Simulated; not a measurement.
# TiB4: stable or not

The cell was found from a structure generator's guess, not taken from experiment.

Method: DFT PBE+D3(BJ), scalar-relativistic, plane waves, PAW. Plane waves to 420 eV, a 14×14×8 mesh through Γ for the 5-atom cell and 0.10 eV Gaussian smearing; no spin polarisation.

```
CELL_PARAMETERS angstrom
1.51953 -2.59156 0.00000
1.51953 2.59156 0.00000
-0.53319 0.00000 4.85885
ATOMIC_POSITIONS crystal
Ti 0.00000 0.00000 0.00000
B 0.58061 0.24108 0.67157
B 0.24108 0.58061 0.67157
B 0.75892 0.41939 0.32843
B 0.41939 0.75892 0.32843
```

Formation energies are uncorrected and refer to the elements' standard structures at the same level.

Problem. These tests were run: energy against the elements; phonons at Γ. What do they show?

Solution.

```tsv
test	result
energy against the elements	−0.56 eV/atom
phonons at Γ	lowest optical mode 308 cm⁻¹
```

It fails none of these tests. Other phases of the system weren't compared here, so this isn't yet thermodynamic stability. Phonons away from Γ weren't computed.

The run for the phonons used a 14×14×8 k mesh and Fermi–Dirac smearing of 0.15 eV.

Wall times, where recorded: PBE+D3(BJ) single point (2 runs, 5 atoms), 1.5 to 7.5 s each; PBE+D3(BJ) cell relaxation (5 atoms), 48 s; PBE+D3(BJ) phonon run, 7.5 min. They ran on one thread of Intel Xeon Platinum 8488C (Sapphire Rapids). This isn't a like-for-like benchmark. The hosts were shared with other jobs. The program was a development build.
